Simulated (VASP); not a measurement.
# InP (F-43m) in VASP: notebook

InP is run at these levels: PBE, r2SCAN; tasks: single point.

Everything below comes from runs of VASP 6.6.1. Logs are shortened: lines on timing, memory, paths and dates and some standing lists are left out, and cuts for length are marked.

**The experiment to reproduce.**

A printed reference work, data compilation reports, for a bulk crystal of InP at 1.6 K: band gap 1.4236 eV (direct).

How close the calculation comes is told below.

**1. The cell of the first run**

Symmetry: F-43m, No. 216, cubic system. The conventional cell has a = 5.959 Å, b = 5.959 Å, c = 5.959 Å, α = 90.00°, β = 90.00°, γ = 90.00°. Within 3.4 Å of In (site symmetry -43m) lie 4 P at 2.58 Å. Within 3.4 Å of P (site symmetry -43m) lie 4 In at 2.58 Å.

**2. Single point, PBE (26.45 Å³/atom)**

INCAR

```
  PREC = Accurate
  ENCUT = 500
  EDIFF = 1E-6
  ISMEAR = 0
  SIGMA = 0.05
  LREAL = False
  LASPH = True
  NELM = 120
  ALGO = Normal
  ISIF = 2
  LWAVE = False
  LCHARG = False
  GGA = PE
  NBANDS = 16
  GGA_COMPAT = False
```

KPOINTS

```
Automatic mesh
0
Gamma
  6 6 6
```

POSCAR

```
InP
1.0
    0.0000000000      2.9793928863      2.9793928863
    2.9793928863      0.0000000000      2.9793928863
    2.9793928863      2.9793928863      0.0000000000
In P
1 1
Direct
    0.0000000000      0.0000000000      0.0000000000
    0.2500000000      0.2500000000      0.2500000000
```

Potentials or basis: VASP PAW PBE potentials, release 64 (In_d, P).

Command:

```
$ cat potpaw_PBE.64/In_d/POTCAR potpaw_PBE.64/P/POTCAR > POTCAR
$ mpirun -np 1 vasp_std > vasp.out
```

OUTCAR:

```text
PREC = Accurate
   ENCUT = 500
   EDIFF = 1E-6
   ISMEAR = 0
   LREAL = False
   LASPH = True
   NELM = 120
   ISIF = 2
   GGA = PE

 ion  position               nearest neighbor table
   1  0.000  0.000  0.000-   2 2.58   2 2.58   2 2.58   2 2.58
   2  0.250  0.250  0.250-   1 2.58   1 2.58   1 2.58   1 2.58

  LATTYP: Found a face centered cubic cell.
 ALAT       =     5.9587857726

  Lattice vectors:

 A1 = (   0.0000000000,   2.9793928863,   2.9793928863)
 A2 = (   2.9793928863,   0.0000000000,   2.9793928863)
 A3 = (   2.9793928863,   2.9793928863,   0.0000000000)

Analysis of symmetry for initial positions (statically):
=====================================================================
 Subroutine PRICEL returns:
 Original cell was already a primitive cell.

 Routine SETGRP: Setting up the symmetry group for a
 face centered cubic supercell.

 Subroutine GETGRP returns: Found 24 space group operations
 (whereof 24 operations were pure point group operations)
 out of a pool of 48 trial point group operations.

The static configuration has the point symmetry T_d .

Analysis of symmetry for dynamics (positions and initial velocities):
=====================================================================
 Subroutine PRICEL returns:
 Original cell was already a primitive cell.

 Routine SETGRP: Setting up the symmetry group for a
 face centered cubic supercell.

 Subroutine GETGRP returns: Found 24 space group operations
 (whereof 24 operations were pure point group operations)
 out of a pool of 48 trial point group operations.

The dynamic configuration has the point symmetry T_d .

 Subroutine INISYM returns: Found 24 space group operations
 (whereof 24 operations are pure point group operations),
 and found     1 'primitive' translations

----------------------------------------------------------------------------------------

                                     Primitive cell

  volume of cell :      52.8948

  direct lattice vectors                    reciprocal lattice vectors
     0.000000000  2.979392886  2.979392886    -0.167819425  0.167819425  0.167819425
     2.979392886  0.000000000  2.979392886     0.167819425 -0.167819425  0.167819425
     2.979392886  2.979392886  0.000000000     0.167819425  0.167819425 -0.167819425

  length of vectors
     4.213497827  4.213497827  4.213497827     0.290671770  0.290671770  0.290671770

  position of ions in fractional coordinates (direct lattice)
     0.000000000  0.000000000  0.000000000
     0.250000000  0.250000000  0.250000000

  ion indices of the primitive-cell ions
   primitive index   ion index
                 1           1
                 2           2

----------------------------------------------------------------------------------------

 KPOINTS: Automatic mesh

Automatic generation of k-mesh.
 Grid dimensions read from file:
 generate k-points for:    6    6    6

 Generating k-lattice:

  Cartesian coordinates                     Fractional coordinates (reciprocal lattice)
    -0.027969904  0.027969904  0.027969904     0.166666667  0.000000000  0.000000000
     0.027969904 -0.027969904  0.027969904     0.000000000  0.166666667  0.000000000
     0.027969904  0.027969904 -0.027969904     0.000000000  0.000000000  0.166666667

  Length of vectors
     0.048445295  0.048445295  0.048445295

  Shift w.r.t. Gamma in fractional coordinates (k-lattice)
     0.000000000  0.000000000  0.000000000

 Subroutine IBZKPT returns following result:
 ===========================================

 Found     16 irreducible k-points:

 Following reciprocal coordinates:
            Coordinates               Weight
  0.000000  0.000000  0.000000      1.000000
  0.166667  0.000000  0.000000      8.000000
  0.333333  0.000000  0.000000      8.000000
  0.500000  0.000000  0.000000      4.000000
  0.166667  0.166667  0.000000      6.000000
  0.333333  0.166667  0.000000     24.000000
[... 8 lines left out ...]
 -0.333333  0.333333  0.166667     24.000000
 -0.333333  0.500000  0.166667     12.000000
   k-points           NKPTS =     16   k-points in BZ     NKDIM =     16   number of bands    NBANDS=     16
   number of dos      NEDOS =    301   number of ions     NIONS =      2
   total plane-waves  NPLWV =  32768
   dimension x,y,z NGX =    32 NGY =   32 NGZ =   32
   dimension x,y,z NGXF=    64 NGYF=   64 NGZF=   64
   ions per type =               1   1
   NGX,Y,Z   is equivalent  to a cutoff of  12.63, 12.63, 12.63 a.u.
   NGXF,Y,Z  is equivalent  to a cutoff of  25.25, 25.25, 25.25 a.u.
 SYSTEM =  unknown system
   PREC   = accura    normal or accurate (medium, high low for compatibility)
   ISTART =      0    job   : 0-new  1-cont  2-samecut
   ICHARG =      2    charge: 1-file 2-atom 10-const
   ISPIN  =      1    spin polarized calculation?
   LNONCOLLINEAR =      F non collinear calculations
   LSORBIT =      F    spin-orbit coupling
   LASPH  =      T    aspherical Exc in radial PAW
   ENCUT  =  500.0 eV  36.75 Ry    6.06 a.u.   7.68  7.68  7.68*2*pi/ulx,y,z
   NELM   =    120;   NELMIN=  2; NELMDL= -5     # of ELM steps
   EDIFF  = 0.1E-05   stopping-criterion for ELM
   LREAL  =      F    real-space projection
   EDIFFG = 0.1E-04   stopping-criterion for IOM
   NSW    =      0    number of steps for IOM
   IBRION =     -1    ionic relax: 0-MD 1-quasi-New 2-CG
   NFREE  =      0    steps in history (QN), initial steepest desc. (CG)
   ISIF   =      2    stress and relaxation
   ISYM   =      2    0-nonsym 1-usesym 2-fastsym
   POTIM  = 0.5000    time-step for ionic-motion
   TEBEG  =    0.0;   TEEND  =   0.0 temperature during run
   PSTRESS=    0.0 pullay stress
   NELECT =      18.0000    total number of electrons
   NUPDOWN=      -1.0000    fix difference up-down
   EMIN   =  10.00;   EMAX   =-10.00  energy-range for DOS
   EFERMI =   0.00;   METHOD = LEGACY
   ISMEAR =     0;   SIGMA  =   0.05  broadening in eV -4-tet -1-fermi 0-gaus
   EFERMI_NEDOS =   21; number of points for ismear=-14 and -15
   IALGO  =     38    algorithm
   IMIX   =      4    mixing-type and parameters
     AMIX     =   0.40;   BMIX     =  1.00
     AMIX_MAG =   1.60;   BMIX_MAG =  1.00
  volume/ion in A,a.u.               =      26.45       178.48
  Fermi-wavevector in a.u.,A,eV,Ry     =   1.142952  2.159866 17.773817  1.306339
  Thomas-Fermi vector in A             =   2.279648
   LORBIT       =      0    0 simple, 1 ext, 2 COOP (PROOUT), +10 PAW based schemes
   GGA     = PE    functional components
   LHFCALC =     F    Hartree Fock is set to
   AEXX    =    0.0000 exact exchange contribution
   IVDW    =     0    specifies the selected vdW correction
   LEPSILON=     F    determine dielectric tensor
   LRPA    =     F    only Hartree local field effects (RPA)
 non-spin polarized calculation
 Gauss-broadening in eV      SIGMA  =   0.05
  energy-cutoff  :      500.00
  volume of cell :       52.89
 maximum number of plane-waves:      1363
   NGX = 15   NGY = 15   NGZ = 15

 number of electron      18.0000005 magnetization

 Free energy of the ion-electron system (eV)
  ---------------------------------------------------
  ext. energy  EPLUGINS =         0.00000000
  ---------------------------------------------------
  free energy    TOTEN  =        -8.39547380 eV

  energy without entropy =       -8.39547380  energy(sigma->0) =       -8.39547380

 E-fermi :   4.9026     XC(G=0):  -9.0620

 val. band max:        4.6671837679   @ k =   0.0000   0.0000   0.0000
 cond. band min:       5.1056820220   @ k =   0.0000   0.0000   0.0000
 fundamental gap:      0.4384982541
 Fermi energy:         4.9026108914

 k-point     1 :       0.0000    0.0000    0.0000
  band No.  band energies     occupation
      1      -9.4371      2.00000
      2      -9.4371      2.00000
      3      -9.4371      2.00000
      4      -9.3088      2.00000
      5      -9.3088      2.00000
      6      -6.5225      2.00000
[... 8 lines left out ...]
     15      14.0329      0.00000
     16      14.0329      0.00000

 k-point     2 :       0.1667    0.0000    0.0000
  band No.  band energies     occupation
      1      -9.4626      2.00000
      2      -9.4266      2.00000
      3      -9.4266      2.00000
      4      -9.3083      2.00000
      5      -9.3083      2.00000
      6      -6.2337      2.00000
[... 8 lines left out ...]
     15      13.2413      0.00000
     16      13.9764      0.00000

 k-point     3 :       0.3333    0.0000    0.0000
  band No.  band energies     occupation
      1      -9.5109      2.00000
      2      -9.4100      2.00000
      3      -9.4100      2.00000
      4      -9.3028      2.00000
      5      -9.3028      2.00000
      6      -5.4939      2.00000
[... 8 lines left out ...]
     15      13.6879      0.00000
     16      13.6879      0.00000

 k-point     4 :       0.5000    0.0000    0.0000
  band No.  band energies     occupation
      1      -9.5340      2.00000
      2      -9.4043      2.00000
      3      -9.4043      2.00000
      4      -9.2973      2.00000
      5      -9.2973      2.00000
      6      -4.9563      2.00000
[... 8 lines left out ...]
     15      15.1852      0.00000
     16      15.1852      0.00000
[... 172 lines left out ...]
 k-point    14 :       0.5000    0.3333    0.1667
  band No.  band energies     occupation
      1      -9.5464      2.00000
      2      -9.3913      2.00000
      3      -9.3757      2.00000
      4      -9.3244      2.00000
      5      -9.2933      2.00000
      6      -4.9188      2.00000
[... 8 lines left out ...]
     15      15.5303      0.00000
     16      16.1960      0.00000

 k-point    15 :      -0.3333    0.3333    0.1667
  band No.  band energies     occupation
      1      -9.5546      2.00000
      2      -9.3918      2.00000
      3      -9.3666      2.00000
      4      -9.3198      2.00000
      5      -9.2972      2.00000
      6      -4.4938      2.00000
[... 8 lines left out ...]
     15      15.5546      0.00000
     16      16.0190      0.00000

 k-point    16 :      -0.3333    0.5000    0.1667
  band No.  band energies     occupation
      1      -9.5716      2.00000
      2      -9.3765      2.00000
      3      -9.3554      2.00000
      4      -9.3319      2.00000
      5      -9.2902      2.00000
      6      -4.3104      2.00000
[... 8 lines left out ...]
     15      15.7380      0.00000
     16      16.4134      0.00000

------------------------ aborting loop because EDIFF is reached ----------------------------------------

  FORCE on cell =-STRESS in cart. coord.  units (eV):
  Direction    XX          YY          ZZ          XY          YZ          ZX
  --------------------------------------------------------------------------------------
  -------------------------------------------------------------------------------------
  Total       -0.0147001     -0.0147001     -0.0147001      0.0000000      0.0000000     -0.0000000
  in kB       -0.4452634     -0.4452634     -0.4452634      0.0000000      0.0000000     -0.0000000
  external PRESSURE =      -0.4452634 kB  Pullay stress =       0.0000000 kB

 VOLUME and BASIS-vectors are now :
 -----------------------------------------------------------------------------
  energy-cutoff  :      500.00
  volume of cell :       52.89
      direct lattice vectors                 reciprocal lattice vectors
     0.000000000  2.979392886  2.979392886    -0.167819425  0.167819425  0.167819425
     2.979392886  0.000000000  2.979392886     0.167819425 -0.167819425  0.167819425
     2.979392886  2.979392886  0.000000000     0.167819425  0.167819425 -0.167819425

 POSITION                                       TOTAL-FORCE (eV/Angst)
 -----------------------------------------------------------------------------------
      0.00000      0.00000      0.00000         0.000000      0.000000      0.000000
      1.48970      1.48970      1.48970        -0.000000     -0.000000     -0.000000
 -----------------------------------------------------------------------------------
    total drift:                               -0.000000     -0.000000     -0.000000

  FREE ENERGIE OF THE ION-ELECTRON SYSTEM (eV)
  ---------------------------------------------------
  free  energy   TOTEN  =        -8.3954738023 eV

  energy  without entropy=       -8.3954738023  energy(sigma->0) =       -8.39547380
```

Run time: 19 s. Hardware: 1 thread of Intel Xeon 8481C, shared host; peak memory 0.17 GiB.

Results:

```
Free energy            : -8.3955 eV
Pressure               : 0.0 GPa
Band gap on the k mesh : 0.44 eV
```

Levels at points of the mesh, in eV from the valence-band top:
```csv
k point,band 7,band 8,band 9,band 10,band 11,band 12
"(0.00, 0.00, 0.00)",0.00,0.00,0.00,0.44,4.08,4.08
"(0.50, 0.00, 0.00)",-5.48,-0.90,-0.90,1.38,4.80,4.80
"(0.50, 0.50, 0.00)",-5.54,-2.16,-2.16,1.84,2.26,8.91
```

Caveat: semilocal functionals underestimate gaps, and a narrow one can read as zero; spin-orbit coupling is left out, which moves the levels of the heavy elements.

(Continued in part 2 of 2.)
